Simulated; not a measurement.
**Where the states of TePt lie**

Space group P6_3mc (No. 186). a = 4.117 Å, b = 4.117 Å, c = 7.418 Å, α = 90.00°, β = 90.00°, γ = 120.00°
| atom | site | symmetry | x | y | z |
| --- | --- | --- | --- | --- | --- |
| Pt | 2b | 3m. | 0.3333 | 0.6667 | 0.0107 |
| Te | 2b | 3m. | 0.3333 | 0.6667 | 0.3653 |

The runs use the primitive cell with vectors (4.117, 0.000, 0.000), (-2.058, 3.565, 0.000), (0.000, 0.000, 7.418) Å, to which the k mesh refers.

The cell was built from the wurtzite type and relaxed in the same program, and has space group P6_3mc; it needn't be a known or the stable phase.

Spin–orbit coupling is left out, though it moves levels of the heavy atoms by tenths of an eV or more.

Level of theory: DFT, PBE, all-electron LAPW, scalar-relativistic.

Sampling and basis: a Γ-centred 9×9×5 k mesh, Fermi–Dirac smearing of 0.03 eV, basis error target 1 meV/atom, no spin polarisation.

Where is the centre of the filled Pt 5d states between -14 eV and the top of the filled states?

-3.20 eV from the Fermi level.

Tabulate the density of states.

States per eV and cell, averaged over 0.4 eV, from -13.0 to 6.8 eV, with energies (bin centres) from the Fermi level; empty bins are left out. The partial columns, the largest 4 alone, are projections on Löwdin-orthogonalised atomic shells (those that the program's projection atoms carry: the occupied ones and, for some elements, an empty d or f shell; other empty shells have no column), summed over atoms of an element. Weights on diffuse s and p shells depend on that basis and aren't pure angular character.
| E (eV) | total | Pt 5d | Te 5p | Te 5s | Pt 6s |
| --- | --- | --- | --- | --- | --- |
| -12.9 | 0.12 | 0.00 | 0.00 | 0.08 | 0.04 |
| -12.5 | 1.23 | 0.03 | 0.02 | 0.88 | 0.30 |
| -12.1 | 3.74 | 0.22 | 0.04 | 2.99 | 0.47 |
| -11.7 | 4.91 | 0.44 | 0.02 | 4.23 | 0.19 |
| -5.7 | 6.56 | 1.29 | 3.77 | 0.08 | 1.33 |
| -5.3 | 3.35 | 1.06 | 1.70 | 0.04 | 0.51 |
| -4.9 | 3.95 | 2.14 | 1.67 | 0.01 | 0.10 |
| -4.5 | 11.61 | 6.53 | 4.91 | 0.01 | 0.08 |
| -4.1 | 4.54 | 2.54 | 1.90 | 0.01 | 0.05 |
| -3.3 | 2.15 | 2.08 | 0.02 | 0.00 | 0.02 |
| -2.9 | 12.79 | 12.25 | 0.15 | 0.02 | 0.22 |
| -2.5 | 6.72 | 6.23 | 0.19 | 0.07 | 0.17 |
| -2.1 | 4.45 | 3.38 | 0.57 | 0.23 | 0.13 |
| -1.7 | 2.83 | 1.91 | 0.55 | 0.17 | 0.09 |
| -1.3 | 2.18 | 1.21 | 0.70 | 0.10 | 0.07 |
| -0.9 | 3.50 | 1.72 | 1.40 | 0.14 | 0.09 |
| -0.5 | 2.97 | 1.29 | 1.36 | 0.09 | 0.06 |
| -0.1 | 3.43 | 1.40 | 1.71 | 0.08 | 0.06 |
| 0.3 | 3.08 | 1.19 | 1.58 | 0.07 | 0.06 |
| 0.7 | 2.47 | 0.88 | 1.35 | 0.04 | 0.05 |
| 1.1 | 1.73 | 0.59 | 0.98 | 0.03 | 0.04 |
| 1.5 | 0.98 | 0.32 | 0.58 | 0.01 | 0.02 |
| 1.9 | 0.54 | 0.17 | 0.34 | 0.00 | 0.01 |
| 2.3 | 0.18 | 0.06 | 0.12 | 0.00 | 0.00 |
| 2.7 | 0.07 | 0.01 | 0.03 | 0.01 | 0.02 |
| 3.1 | 1.03 | 0.05 | 0.24 | 0.09 | 0.43 |
| 3.5 | 2.14 | 0.08 | 0.48 | 0.15 | 0.90 |
| 3.9 | 2.42 | 0.08 | 0.54 | 0.12 | 0.92 |
| 4.3 | 2.39 | 0.08 | 0.55 | 0.08 | 0.83 |
| 4.7 | 1.93 | 0.05 | 0.43 | 0.04 | 0.61 |
| 5.1 | 0.93 | 0.02 | 0.18 | 0.01 | 0.25 |
| 5.5 | 3.35 | 0.07 | 0.33 | 0.01 | 0.35 |
| 5.9 | 3.65 | 0.08 | 0.26 | 0.02 | 0.23 |
| 6.3 | 2.41 | 0.04 | 0.13 | 0.01 | 0.11 |
| 6.7 | 3.65 | 0.05 | 0.16 | 0.01 | 0.11 |

Timing: the run behind this (4 atoms in its input) took 3.4 min (wall time) on one thread (processor not recorded). The program was a development build.
